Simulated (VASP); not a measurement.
# InAs (F-43m) in VASP: further runs

The runs below take InAs through single point, with PBEsol.

All numbers are computed with VASP 6.6.1; they aren't measurements. Logs are shortened: lines on timing, memory, paths and dates and some standing lists are left out, and cuts for length are marked.

**Experimental background.**

A printed reference work, data compilation reports, for a bulk crystal of InAs at 4.2 K: band gap 0.418 eV (direct).

The runs below are set against these values where they give the same quantity.

## 1. The cell of the first run

The structure is cubic, space group F-43m (No. 216). Conventional cell: a = 6.109 Å, b = 6.109 Å, c = 6.109 Å, α = 90.00°, β = 90.00°, γ = 90.00°. Within 3.5 Å of In (site symmetry -43m) lie 4 As at 2.65 Å. As (site symmetry -43m) has 4 In at 2.65 Å within 3.5 Å.

## 2. Single point, PBEsol

INCAR

```
SYSTEM = InAs
ALGO = Normal
EDIFF = 1E-6
ENCUT = 500
GGA = PS
GGA_COMPAT = .False.
ISIF = 2
ISMEAR = 1
LASPH = .True.
LCHARG = .True.
LELF = .True.
LREAL = .False.
LVHAR = .True.
LWAVE = .False.
NBANDS = 16
NELM = 120
PREC = Accurate
SIGMA = 0.001
```

KPOINTS

```
k-points
0
Gamma
  6 6 6
  0 0 0
```

POSCAR

```
InAs
1.0
    0.0000000000      3.0545915924      3.0545915924
    3.0545915924      0.0000000000      3.0545915924
    3.0545915924      3.0545915924      0.0000000000
In As
1 1
Direct
    0.0000000000      0.0000000000      0.0000000000
    0.2500000000      0.2500000000      0.2500000000
```

Potentials or basis: VASP PAW PBE potentials, release 64 (In_d, As).

The run is started by

```bash
cat potpaw_PBE.64/In_d/POTCAR potpaw_PBE.64/As/POTCAR > POTCAR
mpirun -np 1 vasp_std > vasp.out
```

OUTCAR:

```text
SYSTEM = InAs
   EDIFF = 1E-6
   ENCUT = 500
   GGA = PS
   ISIF = 2
   ISMEAR = 1
   LASPH = .True.
   LREAL = .False.
   NELM = 120
   PREC = Accurate

 ion  position               nearest neighbor table
   1  0.000  0.000  0.000-   2 2.65   2 2.65   2 2.65   2 2.65
   2  0.250  0.250  0.250-   1 2.65   1 2.65   1 2.65   1 2.65

  LATTYP: Found a face centered cubic cell.
 ALAT       =     6.1091831848

  Lattice vectors:

 A1 = (   0.0000000000,   3.0545915924,   3.0545915924)
 A2 = (   3.0545915924,   0.0000000000,   3.0545915924)
 A3 = (   3.0545915924,   3.0545915924,   0.0000000000)

Analysis of symmetry for initial positions (statically):
=====================================================================
 Subroutine PRICEL returns:
 Original cell was already a primitive cell.

 Routine SETGRP: Setting up the symmetry group for a
 face centered cubic supercell.

 Subroutine GETGRP returns: Found 24 space group operations
 (whereof 24 operations were pure point group operations)
 out of a pool of 48 trial point group operations.

The static configuration has the point symmetry T_d .

Analysis of symmetry for dynamics (positions and initial velocities):
=====================================================================
 Subroutine PRICEL returns:
 Original cell was already a primitive cell.

 Routine SETGRP: Setting up the symmetry group for a
 face centered cubic supercell.

 Subroutine GETGRP returns: Found 24 space group operations
 (whereof 24 operations were pure point group operations)
 out of a pool of 48 trial point group operations.

The dynamic configuration has the point symmetry T_d .

 Subroutine INISYM returns: Found 24 space group operations
 (whereof 24 operations are pure point group operations),
 and found     1 'primitive' translations

----------------------------------------------------------------------------------------

                                     Primitive cell

  volume of cell :      57.0019

  direct lattice vectors                    reciprocal lattice vectors
     0.000000000  3.054591592  3.054591592    -0.163688004  0.163688004  0.163688004
     3.054591592  0.000000000  3.054591592     0.163688004 -0.163688004  0.163688004
     3.054591592  3.054591592  0.000000000     0.163688004  0.163688004 -0.163688004

  length of vectors
     4.319844857  4.319844857  4.319844857     0.283515939  0.283515939  0.283515939

  position of ions in fractional coordinates (direct lattice)
     0.000000000  0.000000000  0.000000000
     0.250000000  0.250000000  0.250000000

  ion indices of the primitive-cell ions
   primitive index   ion index
                 1           1
                 2           2

----------------------------------------------------------------------------------------

 KPOINTS: k-points

Automatic generation of k-mesh.
 Grid dimensions read from file:
 generate k-points for:    6    6    6

 Generating k-lattice:

  Cartesian coordinates                     Fractional coordinates (reciprocal lattice)
    -0.027281334  0.027281334  0.027281334     0.166666667  0.000000000  0.000000000
     0.027281334 -0.027281334  0.027281334     0.000000000  0.166666667  0.000000000
     0.027281334  0.027281334 -0.027281334     0.000000000  0.000000000  0.166666667

  Length of vectors
     0.047252657  0.047252657  0.047252657

  Shift w.r.t. Gamma in fractional coordinates (k-lattice)
     0.000000000  0.000000000  0.000000000

 Subroutine IBZKPT returns following result:
 ===========================================

 Found     16 irreducible k-points:

 Following reciprocal coordinates:
            Coordinates               Weight
  0.000000  0.000000  0.000000      1.000000
  0.166667  0.000000  0.000000      8.000000
  0.333333  0.000000  0.000000      8.000000
  0.500000  0.000000  0.000000      4.000000
  0.166667  0.166667  0.000000      6.000000
  0.333333  0.166667  0.000000     24.000000
[... 8 lines left out ...]
 -0.333333  0.333333  0.166667     24.000000
 -0.333333  0.500000  0.166667     12.000000
   k-points           NKPTS =     16   k-points in BZ     NKDIM =     16   number of bands    NBANDS=     16
   number of dos      NEDOS =    301   number of ions     NIONS =      2
   total plane-waves  NPLWV =  32768
   dimension x,y,z NGX =    32 NGY =   32 NGZ =   32
   dimension x,y,z NGXF=    64 NGYF=   64 NGZF=   64
   ions per type =               1   1
   NGX,Y,Z   is equivalent  to a cutoff of  12.31, 12.31, 12.31 a.u.
   NGXF,Y,Z  is equivalent  to a cutoff of  24.63, 24.63, 24.63 a.u.
 SYSTEM =  InAs
   PREC   = accura    normal or accurate (medium, high low for compatibility)
   ISTART =      0    job   : 0-new  1-cont  2-samecut
   ICHARG =      2    charge: 1-file 2-atom 10-const
   ISPIN  =      1    spin polarized calculation?
   LNONCOLLINEAR =      F non collinear calculations
   LSORBIT =      F    spin-orbit coupling
   LASPH  =      T    aspherical Exc in radial PAW
   ENCUT  =  500.0 eV  36.75 Ry    6.06 a.u.   7.88  7.88  7.88*2*pi/ulx,y,z
   NELM   =    120;   NELMIN=  2; NELMDL= -5     # of ELM steps
   EDIFF  = 0.1E-05   stopping-criterion for ELM
   LREAL  =      F    real-space projection
   EDIFFG = 0.1E-04   stopping-criterion for IOM
   NSW    =      0    number of steps for IOM
   IBRION =     -1    ionic relax: 0-MD 1-quasi-New 2-CG
   NFREE  =      0    steps in history (QN), initial steepest desc. (CG)
   ISIF   =      2    stress and relaxation
   ISYM   =      2    0-nonsym 1-usesym 2-fastsym
   POTIM  = 0.5000    time-step for ionic-motion
   TEBEG  =    0.0;   TEEND  =   0.0 temperature during run
   PSTRESS=    0.0 pullay stress
   NELECT =      18.0000    total number of electrons
   NUPDOWN=      -1.0000    fix difference up-down
   EMIN   =  10.00;   EMAX   =-10.00  energy-range for DOS
   EFERMI =   0.00;   METHOD = LEGACY
   ISMEAR =     1;   SIGMA  =   0.00  broadening in eV -4-tet -1-fermi 0-gaus
   EFERMI_NEDOS =   21; number of points for ismear=-14 and -15
   IALGO  =     38    algorithm
   IMIX   =      4    mixing-type and parameters
     AMIX     =   0.40;   BMIX     =  1.00
     AMIX_MAG =   1.60;   BMIX_MAG =  1.00
  volume/ion in A,a.u.               =      28.50       192.33
  Fermi-wavevector in a.u.,A,eV,Ry     =   1.114814  2.106693 16.909468  1.242811
  Thomas-Fermi vector in A             =   2.251413
   LORBIT       =      0    0 simple, 1 ext, 2 COOP (PROOUT), +10 PAW based schemes
   GGA     = PS    functional components
   LHFCALC =     F    Hartree Fock is set to
   AEXX    =    0.0000 exact exchange contribution
   IVDW    =     0    specifies the selected vdW correction
   LEPSILON=     F    determine dielectric tensor
   LRPA    =     F    only Hartree local field effects (RPA)
 non-spin polarized calculation
 Methfessel and Paxton  Order N= 1 SIGMA  =   0.00
  energy-cutoff  :      500.00
  volume of cell :       57.00
 maximum number of plane-waves:      1464
   NGX = 15   NGY = 15   NGZ = 15

 number of electron      17.9999996 magnetization

 Free energy of the ion-electron system (eV)
  ---------------------------------------------------
  ext. energy  EPLUGINS =         0.00000000
  ---------------------------------------------------
  free energy    TOTEN  =        -8.47040682 eV

  energy without entropy =       -8.47040337  energy(sigma->0) =       -8.47040567

 E-fermi :   4.0758     XC(G=0):  -9.1480

 val. band max:        4.0755705959   @ k =   0.0000   0.0000   0.0000
 cond. band min:       4.8810937694   @ k =   0.5000   0.0000   0.0000
 fundamental gap:      0.8055231735
 Fermi energy:         4.0757718528

 k-point     1 :       0.0000    0.0000    0.0000
  band No.  band energies     occupation
      1     -10.2042      2.00000
      2     -10.2042      2.00000
      3     -10.2042      2.00000
      4     -10.0890      2.00000
      5     -10.0890      2.00000
      6      -7.6198      2.00000
[... 8 lines left out ...]
     15      13.6565      0.00000
     16      13.6565      0.00000

 k-point     2 :       0.1667    0.0000    0.0000
  band No.  band energies     occupation
      1     -10.2347      2.00000
      2     -10.1953      2.00000
      3     -10.1953      2.00000
      4     -10.0889      2.00000
      5     -10.0889      2.00000
      6      -7.3505      2.00000
[... 8 lines left out ...]
     15      12.5683      0.00000
     16      12.5683      0.00000

 k-point     3 :       0.3333    0.0000    0.0000
  band No.  band energies     occupation
      1     -10.2907      2.00000
      2     -10.1807      2.00000
      3     -10.1807      2.00000
      4     -10.0855      2.00000
      5     -10.0855      2.00000
      6      -6.6833      2.00000
[... 8 lines left out ...]
     15      13.0246      0.00000
     16      13.0246      0.00000

 k-point     4 :       0.5000    0.0000    0.0000
  band No.  band energies     occupation
      1     -10.3167      2.00000
      2     -10.1754      2.00000
      3     -10.1754      2.00000
      4     -10.0816      2.00000
      5     -10.0816      2.00000
      6      -6.2273      2.00000
[... 8 lines left out ...]
     15      14.6532      0.00000
     16      14.6532      0.00000
[... 172 lines left out ...]
 k-point    14 :       0.5000    0.3333    0.1667
  band No.  band energies     occupation
      1     -10.3291      2.00000
      2     -10.1640      2.00000
      3     -10.1526      2.00000
      4     -10.1026      2.00000
      5     -10.0785      2.00000
      6      -6.1787      2.00000
[... 8 lines left out ...]
     15      14.4549      0.00000
     16      15.7815      0.00000

 k-point    15 :      -0.3333    0.3333    0.1667
  band No.  band energies     occupation
      1     -10.3406      2.00000
      2     -10.1637      2.00000
      3     -10.1450      2.00000
      4     -10.0989      2.00000
      5     -10.0819      2.00000
      6      -5.8301      2.00000
[... 8 lines left out ...]
     15      14.7010      0.00000
     16      15.6404      0.00000

 k-point    16 :      -0.3333    0.5000    0.1667
  band No.  band energies     occupation
      1     -10.3558      2.00000
      2     -10.1514      2.00000
      3     -10.1353      2.00000
      4     -10.1089      2.00000
      5     -10.0766      2.00000
      6      -5.6791      2.00000
[... 8 lines left out ...]
     15      15.4948      0.00000
     16      15.6840      0.00000

------------------------ aborting loop because EDIFF is reached ----------------------------------------

  FORCE on cell =-STRESS in cart. coord.  units (eV):
  Direction    XX          YY          ZZ          XY          YZ          ZX
  --------------------------------------------------------------------------------------
  -------------------------------------------------------------------------------------
  Total       -0.1555142     -0.1555142     -0.1555142      0.0000000      0.0000000      0.0000000
  in kB       -4.3711037     -4.3711037     -4.3711037      0.0000000      0.0000000      0.0000000
  external PRESSURE =      -4.3711037 kB  Pullay stress =       0.0000000 kB

 VOLUME and BASIS-vectors are now :
 -----------------------------------------------------------------------------
  energy-cutoff  :      500.00
  volume of cell :       57.00
      direct lattice vectors                 reciprocal lattice vectors
     0.000000000  3.054591592  3.054591592    -0.163688004  0.163688004  0.163688004
     3.054591592  0.000000000  3.054591592     0.163688004 -0.163688004  0.163688004
     3.054591592  3.054591592  0.000000000     0.163688004  0.163688004 -0.163688004

 POSITION                                       TOTAL-FORCE (eV/Angst)
 -----------------------------------------------------------------------------------
      0.00000      0.00000      0.00000        -0.000000     -0.000000     -0.000000
      1.52730      1.52730      1.52730         0.000000      0.000000      0.000000
 -----------------------------------------------------------------------------------
    total drift:                               -0.000000     -0.000000      0.000000

  FREE ENERGIE OF THE ION-ELECTRON SYSTEM (eV)
  ---------------------------------------------------
  free  energy   TOTEN  =        -8.4704068232 eV

  energy  without entropy=       -8.4704033661  energy(sigma->0) =       -8.47040567
```

Run time: 11 s. Hardware: 1 thread of Intel Xeon 8481C, shared host; peak memory 0.18 GiB.

Results:

| Quantity | Value |
| --- | --- |
| Free energy | -8.4704 eV |
| Pressure | -0.4 GPa |
| Band gap on the k mesh | zero (filled and empty bands touch) |

Levels at points of the mesh, in eV from the Fermi level:
```csv
k point,band 7,band 8,band 9,band 10,band 11,band 12
"(0.00, 0.00, 0.00)",-0.44,0.00,0.00,0.00,3.84,3.84
"(0.50, 0.00, 0.00)",-5.66,-0.95,-0.95,0.81,4.60,4.60
"(0.50, 0.50, 0.00)",-5.76,-2.25,-2.25,1.48,1.97,8.88
```

Caveat: semilocal functionals underestimate gaps, and a narrow one can read as zero; the PAW data sets were made with another functional, which shifts forces and pressure a little; spin-orbit coupling is left out, which moves the levels of the heavy elements.

## 3. Single point, PBEsol

INCAR

```
  PREC = Accurate
  ENCUT = 500
  EDIFF = 1E-6
  ISMEAR = -1
  SIGMA = 0.02
  LREAL = False
  LASPH = True
  NELM = 120
  ALGO = Normal
  ISIF = 2
  LWAVE = False
  LCHARG = False
  GGA = PS
  ISYM = 0
  NBANDS = 16
  GGA_COMPAT = False
```

KPOINTS

```
Automatic mesh
0
Gamma
  6 6 6
```

POSCAR is that of step 2.

Potentials or basis: VASP PAW PBE potentials, release 64 (In_d, As).

The run is started by

```bash
cat potpaw_PBE.64/In_d/POTCAR potpaw_PBE.64/As/POTCAR > POTCAR
mpirun -np 1 vasp_std > vasp.out
```

Run time: 43 s. Hardware: 1 thread of Intel Xeon (Emerald Rapids), shared host; peak memory 0.24 GiB.

It converged, with:

* Free energy: -8.4708 eV
* Pressure: -0.4 GPa
* Band gap on the k mesh: zero (filled and empty bands touch)

Levels at points of the mesh, in eV from the Fermi level:
```tsv
k point	band 6	band 7	band 8	band 9	band 10	band 11	band 12	band 13
(0.00, 0.00, 0.00)	-11.71	-0.45	-0.01	-0.01	-0.01	3.82	3.82	3.82
(0.50, 0.00, 0.00)	-10.32	-5.68	-0.97	-0.97	0.79	4.58	4.58	6.66
(0.00, 0.50, 0.00)	-10.32	-5.68	-0.97	-0.97	0.79	4.58	4.58	6.66
(0.00, 0.00, 0.50)	-10.32	-5.68	-0.97	-0.97	0.79	4.58	4.58	6.66
(0.50, 0.50, 0.50)	-10.32	-5.68	-0.97	-0.97	0.79	4.58	4.58	6.66
(0.50, 0.50, 0.00)	-9.80	-5.77	-2.26	-2.26	1.47	1.96	8.87	8.99
(0.00, 0.50, 0.50)	-9.80	-5.77	-2.26	-2.26	1.47	1.96	8.87	8.99
(0.50, 0.00, 0.50)	-9.80	-5.77	-2.26	-2.26	1.47	1.96	8.87	8.99
```

Caveat: semilocal functionals underestimate gaps, and a narrow one can read as zero; the PAW data sets were made with another functional, which shifts forces and pressure a little; spin-orbit coupling is left out, which moves the levels of the heavy elements.

## 4. Single point, PBEsol

INCAR

```
  ALGO = Normal
  EDIFF = 1E-6
  ENCUT = 500
  GGA = PS
  GGA_COMPAT = False
  ISIF = 2
  ISMEAR = -1
  LASPH = True
  LCHARG = False
  LREAL = False
  LWAVE = False
  NBANDS = 16
  NELM = 120
  PREC = Accurate
  SIGMA = 0.02
```

KPOINTS

```
k-points
0
Gamma
  6 6 6
```

POSCAR is that of step 3.

The run is started by

```bash
cat potpaw_PBE.64/In_d/POTCAR potpaw_PBE.64/As/POTCAR > POTCAR
mpirun -np 1 vasp_std > vasp.out
```

It took 9 s on 1 thread of Intel Xeon 8481C, shared host; peak memory 0.18 GiB.

It converged, with:

```yaml
Free_energy: -8.4708 eV
Pressure: -0.4 GPa
Band_gap_on_the_k_mesh: zero (filled and empty bands touch)
```

Levels at points of the mesh, in eV from the Fermi level:
```csv
k point,band 6,band 7,band 8,band 9,band 10,band 11,band 12,band 13
"(0.00, 0.00, 0.00)",-11.71,-0.45,-0.01,-0.01,-0.01,3.82,3.82,3.82
"(0.50, 0.00, 0.00)",-10.32,-5.68,-0.97,-0.97,0.79,4.58,4.58,6.66
"(0.50, 0.50, 0.00)",-9.80,-5.77,-2.26,-2.26,1.47,1.96,8.87,8.99
```

Caveat: semilocal functionals underestimate gaps, and a narrow one can read as zero; the PAW data sets were made with another functional, which shifts forces and pressure a little; spin-orbit coupling is left out, which moves the levels of the heavy elements.

## 5. Comparison with measurements

Step 2. Measured gap of InAs: 0.418 eV (direct; 4.2 K; a printed reference work, data compilation). This calculation gives 0.00 eV (-0.42 eV). Spin-orbit coupling on As, In is left out. The value is that of PBEsol on a finite k mesh, which can miss the band edges, without temperature or zero-point motion. Semilocal functionals fall short of measured gaps as a rule.

Step 3. Against the measured gap of InAs, 0.418 eV (direct; 4.2 K; a printed reference work, data compilation), the calculated 0.00 eV is off by -0.42 eV. Spin-orbit coupling on As, In is left out. The value is that of PBEsol on a finite k mesh, which can miss the band edges, without temperature or zero-point motion. Semilocal functionals fall short of measured gaps as a rule.

Step 4. Against the measured gap of InAs, 0.418 eV (direct; 4.2 K; a printed reference work, data compilation), the calculated 0.00 eV is off by -0.42 eV. Spin-orbit coupling on As, In is left out. The value is that of PBEsol on a finite k mesh, which can miss the band edges, without temperature or zero-point motion. Semilocal functionals fall short of measured gaps as a rule.

The gap in the log of VASP goes by the Fermi energy; the results here count the filled bands.